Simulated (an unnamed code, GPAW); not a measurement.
# butane-1,4-dithiol between two Ag chains: relaxation, then transmission at several levels

Aim: the conductance of butane-1,4-dithiol between two Ag chains after relaxation, and whether geometry, basis or functional moves it most.

Calculated with GPAW 26.7.0 and the unnamed code; unnamed-code plane waves; relaxation of the junction with the lead ends held; PAW set soft_1, in the first sound run; inputs show where later runs differ.

## Step 1: Starting point

The cell holds 28 atoms: 14 Ag, 2 S, 8 H and 4 C. Cell: a = 11.016 Å, b = 9.385 Å, c = 43.659 Å, α = 90.0°, β = 90.0°, γ = 90.0°. Regions: left lead, 7 atoms (7 Ag); channel, 14 atoms (2 S, 8 H and 4 C); right lead, 7 atoms (7 Ag). Vacuum lies along a and b. The structure is stacked along c, and the current runs across the ab planes.

## Step 2: Relaxing the atoms

Transmission follows bond lengths closely, so the atoms between the held lead ends are relaxed first, from a slightly shaken start that lets symmetry break.

input.yaml

```yaml
crystal:
  lattice:
    - [11.0159106906, 0.0, 0.0]
    - [0.0, 9.3853258477, 0.0]
    - [0.0, 0.0, 43.6586957939]
  atoms:
    - { symbol: Ag, position: [0.5, 0.5, 0.0304635761] }
    - { symbol: Ag, position: [0.5, 0.5, 0.0913907282] }
    - { symbol: Ag, position: [0.5, 0.5, 0.1523178803] }
    - { symbol: Ag, position: [0.5, 0.5, 0.2132450324] }
    - { symbol: Ag, position: [0.5, 0.5, 0.2741721845] }
    - { symbol: Ag, position: [0.4967133462, 0.5004198829, 0.3349406074] }
    - { symbol: Ag, position: [0.4985723878, 0.5009312546, 0.3966644233] }
    - { symbol: S, position: [0.3513768276, 0.4121039071, 0.4336003103] }
    - { symbol: H, position: [0.3715759526, 0.6261044995, 0.4648607138] }
    - { symbol: C, position: [0.3744515208, 0.5043704982, 0.4706540369] }
    - { symbol: H, position: [0.5658755392, 0.483747405, 0.4698389965] }
    - { symbol: H, position: [0.3014033676, 0.4836409684, 0.4844280055] }
    - { symbol: C, position: [0.4848375293, 0.4647263285, 0.4844488748] }
    - { symbol: H, position: [0.4921949815, 0.3518475605, 0.4874211224] }
    - { symbol: H, position: [0.5087586132, 0.6576022601, 0.5123994818] }
    - { symbol: C, position: [0.5100805867, 0.5350419551, 0.5147807195] }
    - { symbol: H, position: [0.7029318117, 0.5168483207, 0.5160595303] }
    - { symbol: H, position: [0.4324153466, 0.5149046808, 0.5306497375] }
    - { symbol: C, position: [0.6253194922, 0.4920109835, 0.5291416509] }
    - { symbol: H, position: [0.6248723028, 0.3795073254, 0.5352435764] }
    - { symbol: S, position: [0.6520843252, 0.5790125829, 0.5672111897] }
    - { symbol: Ag, position: [0.4971365171, 0.5021721216, 0.6025808088] }
    - { symbol: Ag, position: [0.4979167086, 0.4988178114, 0.6637433069] }
    - { symbol: Ag, position: [0.5, 0.5, 0.7258278155] }
    - { symbol: Ag, position: [0.5, 0.5, 0.7867549676] }
    - { symbol: Ag, position: [0.5, 0.5, 0.8476821197] }
    - { symbol: Ag, position: [0.5, 0.5, 0.9086092718] }
    - { symbol: Ag, position: [0.5, 0.5, 0.9695364239] }
kpoints:
  mp_grid: { grid: [1, 1, 2] }
hamiltonian:
  xc: pbe
  pseudopotentials: { kind: paw, paw: { folder: soft_1 } }
scf:
  occupations: { method: fermi_dirac, width: 0.1 }
relax:
  f_tol: 0.03
  max_steps: 80
  constraints: [{ sites: [0, 1, 2, 3, 4, 23, 24, 25, 26, 27] }]
```

The run is started by

```sh
$ dft run input.yaml --threads 4 --pin off --max-ram 8192MiB --backend cpu --events-out ev --progress --plain --runs-dir out
```

Numbers of over 12 decimals in the logs are rounded to 6 here.

Log:

```text
Engine: dft, aarch64-unknown-linux-gnu
Pseudopotentials: kind: paw
Pseudopotential: Ag, paw, valence charge 19, recommended cutoff 420 eV (normal), soft_1/Ag.paw
Pseudopotential: S, paw, valence charge 6, recommended cutoff 420 eV (normal), soft_1/S.paw
Pseudopotential: H, paw, valence charge 1, recommended cutoff 420 eV (normal), soft_1/H.paw
Pseudopotential: C, paw, valence charge 4, recommended cutoff 420 eV (normal), soft_1/C.paw
Functional definition: PBE
  parameter kappa = 0.804
  parameter beta = 0.066725
  exchange = pbe_x(kappa = kappa, mu = beta*pi^2/3)
  correlation = pbe_c(beta = beta)
Crystal: 28 atoms, lattice volume = 4513.781 Å³
Basis set: ecut = 420 eV, 88287 PW (Γ), exchange–correlation on 150×128×600 points (8 copies of the dense FFT grid, shifted against one another)
Bands: 182, of which v1, the nominal top of the filled ones, is band 151 counted from 1 (150 counted from 0)
Symmetry: 1 space group operations
Space group: P1 (ITA 1), of the structure as read, at distance tolerance 1.7e-4 Å
k-points: 2
Non-local potential: Ag, projectors of the file, l = 0: 3, l = 1: 2, l = 2: 2, l = 3: 1
Non-local potential: S, projectors of the file, l = 0: 2, l = 1: 2, l = 2: 1
Non-local potential: H, projectors of the file, l = 0: 2, l = 1: 1
Non-local potential: C, projectors of the file, l = 0: 2, l = 1: 2, l = 2: 1
PAW form: soft (Blöchl's): semilocal exchange-correlation on the pseudo side does not see the compensation charge
PAW one-centre angular grid: Ag, 590 points (default); XC on 64 Gauss nodes
PAW one-centre angular grid: S, 110 points (default); XC on 64 Gauss nodes
PAW one-centre angular grid: H, 110 points (default); XC on 64 Gauss nodes
PAW one-centre angular grid: C, 110 points (default); XC on 64 Gauss nodes
Initial density: superposition of atomic densities (neutral atoms: chi_scale 0, normalization atom)
Initial wavefunctions: pseudopotential atomic-orbital guess
Functional: x = pbe(κ = 0.804, μ = 0.219515), c = pbe(β = 0.066725)
SCF iter   1: F=—  HF=-109194.558260 eV  |F-HF|=—  |Δ(HF+E_count)|=         —  Δρ=2.10e-2  dr2=3.15e1  ethr=3.10e-3  ⟨swp⟩=9.5  Hψ=1720  notcnv=0  defer=14
preconditioner: auto → LDOS  [insulator: Δε(μ)=0.311 eV  Ē_g=6.890 eV  σ=0.100 eV  W_gap=0.65  n_scr=390 (ndim 8)  ℏωp=7.5 eV  f_vac=0.792  D(μ)=6.21/eV (n_scr^D=6)  ε∞_Penn≈2.2  β→1.0]
SCF iter   2: F=—  HF=-109211.565520 eV  |F-HF|=—  |Δ(HF+E_count)|=    1.70e1  Δρ=3.68e-2  dr2=3.82e2  ethr=3.10e-3  ⟨swp⟩=6.0  Hψ=986  notcnv=0  defer=34  recentre
SCF iter   3: F=—  HF=-109187.982368 eV  |F-HF|=—  |Δ(HF+E_count)|=    2.36e1  Δρ=1.03e-2  dr2=1.10e1  ethr=3.10e-3  ⟨swp⟩=5.5  Hψ=950  notcnv=0  defer=10
SCF iter   4: F=—  HF=-109185.968992 eV  |F-HF|=—  |Δ(HF+E_count)|=    2.01e0  Δρ=4.64e-3  dr2=3.40e0  ethr=3.10e-3  ⟨swp⟩=3.0  Hψ=672  notcnv=0  defer=28
SCF iter   5: F=—  HF=-109185.353997 eV  |F-HF|=—  |Δ(HF+E_count)|=   6.15e-1  Δρ=2.03e-3  dr2=1.57e0  ethr=1.13e-3  ⟨swp⟩=3.0  Hψ=634  notcnv=0  defer=33
SCF iter   6: F=—  HF=-109185.142463 eV  |F-HF|=—  |Δ(HF+E_count)|=   2.12e-1  Δρ=1.28e-3  dr2=4.54e-1  ethr=5.20e-4  ⟨swp⟩=1.0  Hψ=420  notcnv=0  defer=33
SCF iter   7: F=—  HF=-109185.031131 eV  |F-HF|=—  |Δ(HF+E_count)|=   1.11e-1  Δρ=8.54e-4  dr2=8.43e-2  ethr=1.50e-4  ⟨swp⟩=2.5  Hψ=551  notcnv=0  defer=33
SCF iter   8: F=—  HF=-109185.054756 eV  |F-HF|=—  |Δ(HF+E_count)|=   2.36e-2  Δρ=9.89e-4  dr2=2.57e-1  ethr=2.79e-5  ⟨swp⟩=3.0  Hψ=785  notcnv=0  defer=33  recentre
SCF iter   9: F=—  HF=-109185.019685 eV  |F-HF|=—  |Δ(HF+E_count)|=   3.51e-2  Δρ=3.37e-4  dr2=1.65e-2  ethr=2.79e-5  ⟨swp⟩=2.5  Hψ=516  notcnv=0  defer=33
SCF iter  10: F=—  HF=-109185.014280 eV  |F-HF|=—  |Δ(HF+E_count)|=   5.41e-3  Δρ=8.13e-5  dr2=1.37e-3  ethr=5.47e-6  ⟨swp⟩=3.0  Hψ=608  notcnv=0  defer=33
SCF iter  11: F=—  HF=-109185.014235 eV  |F-HF|=—  |Δ(HF+E_count)|=   4.50e-5  Δρ=2.84e-5  dr2=1.59e-4  ethr=4.53e-7  ⟨swp⟩=2.0  Hψ=505  notcnv=0  defer=33
SCF iter  12: F=—  HF=-109185.014241 eV  |F-HF|=—  |Δ(HF+E_count)|=   5.56e-6  Δρ=1.26e-5  dr2=2.36e-5  ethr=5.28e-8  ⟨swp⟩=2.0  Hψ=421  notcnv=0  defer=33
SCF iter  13: F=-109185.014241 eV  HF=-109185.014242 eV  |F-HF|=3.79e-7  |Δ(HF+E_count)|=   8.25e-7  Δρ=4.48e-6  dr2=1.77e-6  ethr=7.45e-9  ⟨swp⟩=4.0  Hψ=1160  notcnv=0
SCF 1 converged in 13 iterations: F = -109185.014241 eV  dr2 = 1.77e-6
  greatest PAW one-centre occupation: 1.001 electrons in one spin orbital (limit 2), on the Ag atom at site 21 (counted from 0), in its partial waves of l = 0
relax step   1: F+E_penalty+E_count = -109185.01424115 eV  Δ(F+E_penalty+E_count) = +0.000e0 eV  max|allowed force component| = 4.272e0 eV/Å  Δτ_max = 0.0000 Å  (13 SCF iters, dr2 threshold 2.25e-5 eV, accepted)
Initial density: handed on by an earlier stage of this run
Initial wavefunctions: those handed on with the density
iter 1 solved again at ethr=1.29e-4 eV; its pass at ethr=3.10e-3 eV (dr2=3.90e-1 eV) is discarded
SCF iter   1: F=—  HF=-109185.737692 eV  |F-HF|=—  |Δ(HF+E_count)|=         —  Δρ=3.61e-3  dr2=3.86e-1  ethr=1.29e-4  ⟨swp⟩=2.0  Hψ=1444  notcnv=0  defer=25
preconditioner: auto → LDOS  [insulator: Δε(μ)=0.289 eV  Ē_g=6.960 eV  σ=0.100 eV  W_gap=0.61  n_scr=390 (ndim 8)  ℏωp=7.6 eV  f_vac=0.808  D(μ)=8.40/eV (n_scr^D=10)  ε∞_Penn≈2.2  β→1.0]
SCF iter   2: F=—  HF=-109185.685968 eV  |F-HF|=—  |Δ(HF+E_count)|=   5.17e-2  Δρ=1.33e-3  dr2=1.03e-1  ethr=1.28e-4  ⟨swp⟩=3.0  Hψ=643  notcnv=0  defer=25
SCF iter   3: F=—  HF=-109185.657253 eV  |F-HF|=—  |Δ(HF+E_count)|=   2.87e-2  Δρ=4.60e-4  dr2=1.64e-2  ethr=3.42e-5  ⟨swp⟩=3.0  Hψ=594  notcnv=0  defer=25
SCF iter   4: F=—  HF=-109185.653367 eV  |F-HF|=—  |Δ(HF+E_count)|=   3.89e-3  Δρ=1.41e-4  dr2=1.41e-3  ethr=5.44e-6  ⟨swp⟩=2.0  Hψ=610  notcnv=0  defer=27
SCF iter   5: F=—  HF=-109185.653181 eV  |F-HF|=—  |Δ(HF+E_count)|=   1.85e-4  Δρ=5.17e-5  dr2=1.97e-4  ethr=4.68e-7  ⟨swp⟩=2.0  Hψ=522  notcnv=0  defer=27
SCF iter   6: F=-109185.653163 eV  HF=-109185.653192 eV  |F-HF|=2.82e-5  |Δ(HF+E_count)|=   1.02e-5  Δρ=2.57e-5  dr2=5.58e-5  ethr=3.31e-8  ⟨swp⟩=3.0  Hψ=1398  notcnv=0
SCF 2 converged in 6 iterations: F = -109185.653163 eV  dr2 = 5.58e-5
relax step   2: F+E_penalty+E_count = -109185.65316345 eV  Δ(F+E_penalty+E_count) = -6.389e-1 eV  max|allowed force component| = 1.649e0 eV/Å  Δτ_max = 0.1153 Å  (6 SCF iters, dr2 threshold 1.00e-4 eV, accepted)
SCF iter   1: F=—  HF=-109185.858498 eV  |F-HF|=—  |Δ(HF+E_count)|=         —  Δρ=2.59e-3  dr2=2.23e-1  ethr=1.49e-3  ⟨swp⟩=6.0  Hψ=999  notcnv=0  defer=22
[...]
relax step  15: F+E_penalty+E_count = -109186.22603991 eV  Δ(F+E_penalty+E_count) = -2.360e-2 eV  max|allowed force component| = 1.628e-1 eV/Å  Δτ_max = 0.1950 Å  (7 SCF iters, dr2 threshold 1.61e-5 eV, accepted)
relax step  16: F+E_penalty+E_count = -109186.24486825 eV  Δ(F+E_penalty+E_count) = -1.883e-2 eV  max|allowed force component| = 1.648e-1 eV/Å  Δτ_max = 0.1901 Å  (7 SCF iters, dr2 threshold 1.89e-5 eV, accepted)
relax step  17: F+E_penalty+E_count = -109186.25590100 eV  Δ(F+E_penalty+E_count) = -1.103e-2 eV  max|allowed force component| = 2.235e-1 eV/Å  Δτ_max = 0.1873 Å  (7 SCF iters, dr2 threshold 2.71e-5 eV, accepted)
relax step  18: F+E_penalty+E_count = -109186.26416243 eV  Δ(F+E_penalty+E_count) = -8.261e-3 eV  max|allowed force component| = 1.879e-1 eV/Å  Δτ_max = 0.1152 Å  (6 SCF iters, dr2 threshold 5.00e-5 eV, accepted)
relax step  19: F+E_penalty+E_count = -109186.27008664 eV  Δ(F+E_penalty+E_count) = -5.924e-3 eV  max|allowed force component| = 1.090e-1 eV/Å  Δτ_max = 0.0675 Å  (5 SCF iters, dr2 threshold 2.49e-5 eV, accepted)
relax step  20: F+E_penalty+E_count = -109186.27285588 eV  Δ(F+E_penalty+E_count) = -2.769e-3 eV  max|allowed force component| = 1.732e-2 eV/Å  Δτ_max = 0.0979 Å  (7 SCF iters, dr2 threshold 3.99e-6 eV, accepted)
relax step  21: F+E_penalty+E_count = -109186.27285622 eV  Δ(F+E_penalty+E_count) = -3.400e-7 eV  max|allowed force component| = 1.722e-2 eV/Å  Δτ_max = 0.0000 Å  (4 SCF iters, accepted)
relax step  22: F+E_penalty+E_count = -109186.27348008 eV  Δ(F+E_penalty+E_count) = -6.239e-4 eV  max|allowed force component| = 2.733e-2 eV/Å  Δτ_max = 0.0714 Å  (9 SCF iters, accepted)
relax step  23: F+E_penalty+E_count = -109186.27393706 eV  Δ(F+E_penalty+E_count) = -4.570e-4 eV  max|allowed force component| = 2.768e-2 eV/Å  Δτ_max = 0.0976 Å  (9 SCF iters, accepted)
SCF iter   1: F=—  HF=-109186.275152 eV  |F-HF|=—  |Δ(HF+E_count)|=         —  Δρ=3.36e-4  dr2=2.83e-3  ethr=1.10e-5  ⟨swp⟩=5.5  Hψ=926  notcnv=0  defer=22
preconditioner: auto → LDOS  [insulator: Δε(μ)=0.265 eV  Ē_g=6.959 eV  σ=0.100 eV  W_gap=0.56  n_scr=390 (ndim 8)  ℏωp=7.6 eV  f_vac=0.808  D(μ)=8.97/eV (n_scr^D=14)  ε∞_Penn≈2.2  β→1.0]
SCF iter   2: F=—  HF=-109186.275085 eV  |F-HF|=—  |Δ(HF+E_count)|=   6.76e-5  Δρ=1.39e-4  dr2=1.40e-3  ethr=9.37e-7  ⟨swp⟩=3.0  Hψ=839  notcnv=0  defer=24
SCF iter   3: F=—  HF=-109186.274739 eV  |F-HF|=—  |Δ(HF+E_count)|=   3.46e-4  Δρ=3.85e-5  dr2=1.06e-4  ethr=4.63e-7  ⟨swp⟩=2.0  Hψ=604  notcnv=0  defer=24
SCF iter   4: F=—  HF=-109186.274700 eV  |F-HF|=—  |Δ(HF+E_count)|=   3.85e-5  Δρ=9.01e-6  dr2=4.86e-6  ethr=3.53e-8  ⟨swp⟩=2.0  Hψ=576  notcnv=0  defer=24
SCF iter   5: F=—  HF=-109186.274156 eV  |F-HF|=—  |Δ(HF+E_count)|=   5.44e-4  Δρ=3.83e-6  dr2=8.89e-7  ethr=1.61e-9  ⟨swp⟩=3.0  Hψ=580  notcnv=0  defer=24
SCF iter   6: F=—  HF=-109186.274157 eV  |F-HF|=—  |Δ(HF+E_count)|=   9.42e-7  Δρ=2.04e-6  dr2=3.17e-7  ethr=2.94e-10  ⟨swp⟩=2.0  Hψ=600  notcnv=0  defer=24
SCF iter   7: F=-109186.274157 eV  HF=-109186.274157 eV  |F-HF|=3.64e-10  |Δ(HF+E_count)|=   1.30e-7  Δρ=8.22e-7  dr2=5.27e-8  ethr=3.31e-11  ⟨swp⟩=3.0  Hψ=1357  notcnv=0
SCF 24 converged in 7 iterations: F = -109186.274157 eV  dr2 = 5.27e-8
relax step  24: F+E_penalty+E_count = -109186.27415720 eV  Δ(F+E_penalty+E_count) = -2.201e-4 eV  max|allowed force component| = 2.532e-2 eV/Å  Δτ_max = 0.0355 Å  (7 SCF iters, accepted)
SCF converged after 7 iterations
Free energy (F): -109186.274157 eV
Harris-Foulkes:  -109186.274157 eV  (|F-HF|=3.64e-10)
Internal energy: -109185.970203 eV  (E = F + TS)
E sigma→0 (E₀):  -109186.122180 eV
Entropy (-TS):   -0.303954 eV (-10.856 meV/atom)
Fermi energy:    -3.668465 eV
--- Per-component energies (eV) ---
  E_band       = -8821.857673
  E_kinetic    = 7241.053816
  E_local      = -107481.695340  (includes V_loc(G=0)·N_el)
  E_nonlocal   = 630.724875
  E_hartree    = 50592.988894
  E_xc         = -2633.372038
  E_vxc        = -3262.380883  (∫ρ·V_xc dr)
  E_paw        = -57039.989026  (= ΣΔE_a)
  E_vpaw       = -7135.533452  (= ΣTr[D̂ρ^β])
  E_aug_tail   = -0.003283  (compensation charges beyond the density's cutoff)
  E_ewald      = -495.678100
  E_smearing   = -0.303954  (= −TS)
  E_closure    = 0.000000  (closes the sum)
  Σ components = -109186.274157   (vs F -109186.274157, Δ=0.00e0)
--- Forces (eV/Å), atoms counted from 1 ---
  atom   1  Ag    -0.00052341    -0.00003791     0.02539282
  atom   2  Ag     0.00101370     0.00003567    -0.03228932
  atom   3  Ag     0.01483577     0.00110019     0.04934804
  atom   4  Ag    -0.04831119    -0.00252664    -0.06444989
  atom   5  Ag     0.03483280     0.00289898     0.23816131
  atom   6  Ag     0.00459878    -0.00082214    -0.00197208
  atom   7  Ag    -0.00100516    -0.00054195    -0.00172584
  atom   8  S      0.00040226    -0.00640173    -0.00347738
  atom   9  H     -0.00256174    -0.00815329     0.00086711
  atom  10  C     -0.01186759     0.02532411    -0.00420208
  atom  11  H     -0.01340160     0.00527274    -0.00270590
  atom  12  H      0.00875880    -0.00682519     0.00047647
  atom  13  C      0.00961012    -0.02015403     0.01788810
  atom  14  H      0.00530461     0.01181275    -0.00252238
  atom  15  H     -0.00590953    -0.01255125     0.00268698
  atom  16  C     -0.00962754     0.02085029    -0.01833164
  atom  17  H     -0.00927597     0.00707915    -0.00097129
  atom  18  H      0.01393327    -0.00527230     0.00265989
  atom  19  C      0.01400627    -0.02437164     0.00377303
  atom  20  H      0.00123737     0.00672407    -0.00097153
  atom  21  S     -0.00056546     0.00697303     0.00568416
  atom  22  Ag     0.00083892    -0.00002089     0.00062832
  atom  23  Ag    -0.00489938     0.00108385     0.00263934
  atom  24  Ag    -0.03436103    -0.00251675    -0.23861008
  atom  25  Ag     0.04835607     0.00196504     0.06453272
  atom  26  Ag    -0.01493312    -0.00093478    -0.04942860
  atom  27  Ag    -0.00101192    -0.00002315     0.03232222
  atom  28  Ag     0.00052690     0.00003119    -0.02540450
  max |Σ_I F_I| component: 2.59e-6 eV/Å
--- Relaxed structure (24 steps of the walk, 24 accepted, 0 SCFs on fresh bases) ---
  F+E_penalty+E_count = -109186.27415720 eV   max|allowed force component| = 2.532e-2 eV/Å
  atoms:
    - { symbol: Ag, position: [0.5, 0.500000, 0.030464] }
    - { symbol: Ag, position: [0.5, 0.500000, 0.091391] }
    - { symbol: Ag, position: [0.5, 0.500000, 0.1523178803] }
    - { symbol: Ag, position: [0.5, 0.500000, 0.213245] }
    - { symbol: Ag, position: [0.5, 0.500000, 0.2741721845] }
    - { symbol: Ag, position: [0.369750, 0.487655, 0.325107] }
    - { symbol: Ag, position: [0.505987, 0.473996, 0.375922] }
    - { symbol: S, position: [0.537701, 0.383193, 0.425515] }
    - { symbol: H, position: [0.547537, 0.610634, 0.452097] }
    - { symbol: C, position: [0.494574, 0.512445, 0.455186] }
    - { symbol: H, position: [0.613482, 0.418307, 0.488998] }
    - { symbol: H, position: [0.398149, 0.539602, 0.452329] }
    - { symbol: C, position: [0.517104, 0.448304, 0.487031] }
    - { symbol: H, position: [0.464670, 0.348881, 0.489211] }
    - { symbol: H, position: [0.535527, 0.650533, 0.510960] }
    - { symbol: C, position: [0.483092, 0.551109, 0.513144] }
    - { symbol: H, position: [0.602036, 0.459804, 0.547851] }
    - { symbol: H, position: [0.386713, 0.581107, 0.511177] }
    - { symbol: C, position: [0.505621, 0.487024, 0.544994] }
    - { symbol: H, position: [0.452615, 0.388888, 0.548102] }
    - { symbol: S, position: [0.462607, 0.616410, 0.574646] }
    - { symbol: Ag, position: [0.494411, 0.525816, 0.624258] }
    - { symbol: Ag, position: [0.630941, 0.510632, 0.674992] }
    - { symbol: Ag, position: [0.5, 0.500000, 0.725828] }
    - { symbol: Ag, position: [0.5, 0.500000, 0.786755] }
    - { symbol: Ag, position: [0.5, 0.500000, 0.847682] }
    - { symbol: Ag, position: [0.5, 0.500000, 0.908609] }
    - { symbol: Ag, position: [0.5, 0.500000, 0.969536] }
```

Run time: 11 min. Hardware: 4 threads of Arm Neoverse V1, shared host; peak memory 6.8 GiB; 43 min of CPU time.

The steps of the relaxation (22 of 24):

```tsv
step	energy less that of the first step (eV)	largest force component (eV/Å)
1	0.0000	4.2718
2	-0.6389	1.6488
3	-0.7959	0.3161
4	-0.8492	0.2360
5	-0.8978	0.1806
6	-0.9345	0.1042
8	-1.0048	0.1444
9	-1.0331	0.1760
10	-1.0504	0.2827
11	-1.0843	0.2718
12	-1.1263	0.2211
13	-1.1614	0.1824
14	-1.1882	0.1540
15	-1.2118	0.1628
16	-1.2306	0.1648
17	-1.2417	0.2235
19	-1.2558	0.1090
20	-1.2586	0.0173
21	-1.2586	0.0172
22	-1.2592	0.0273
23	-1.2597	0.0277
24	-1.2599	0.0253
```

The atoms that moved most (Å):

```tsv
atom	dx	dy	dz	length
S21	-2.087	0.351	0.325	2.141
S8	2.053	-0.271	-0.353	2.100
H9	1.938	-0.145	-0.557	2.022
H20	-1.898	0.088	0.561	1.981
H17	-1.111	-0.535	1.388	1.857
H12	1.066	0.525	-1.401	1.837
Ag23	1.465	0.111	0.491	1.549
C19	-1.319	-0.047	0.692	1.490
```

Numbers from this step:

```yaml
free_energy: -109186.2742 eV
smearing_term_ts: 0.3040 eV
symmetry_operations: 1
```

The relaxation lowered the energy of the cell by 1.26 eV.

(Part 1 of 4 ends here.)

[Logs are printed without paths, hosts, clocks, repeated set-up lines and the standing remarks that a program may print on its own settings, such as how far it seeks lower states.]

[Hosts, paths, dates, database ids (printed as entryN), source tags and the programs' standing remarks are cut or masked in the printed files.]
